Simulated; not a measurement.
# Equation of state of lutetium, simple cubic

The calculation used DFT, PBEsol, plane waves (420 eV) with PAW, scalar-relativistic. The PAW files were generated under PBE, with cores re-solved for the functional.

The cell is scaled uniformly from the relaxed one, with fractional coordinates and shape fixed. Energies are extrapolated to zero smearing, pressures are those at the given smearing. Magnetic state: spin not included.

```csv
V (Å³/atom),E − E₀ (meV/atom),P (GPa)
26.911,50.6,4.88
28.134,21.5,3.01
29.357,5.2,1.44
30.580,0.0,0.07
31.803,4.5,-1.11
33.027,17.5,-2.12
34.250,37.8,-2.99
```

Problem. Fit a third-order Birch-Murnaghan equation.

Solution. V₀ = 30.59 Å³/atom, B₀ = 32 GPa, B₀′ = 2.5.

Time and hardware: 7 timed runs behind this (PBEsol equation of state) took 0.74 to 1.1 s of wall time each (median 0.84 s), on 2 threads of Intel Xeon Platinum 8559C (Emerald Rapids). Shared hosts; development build.
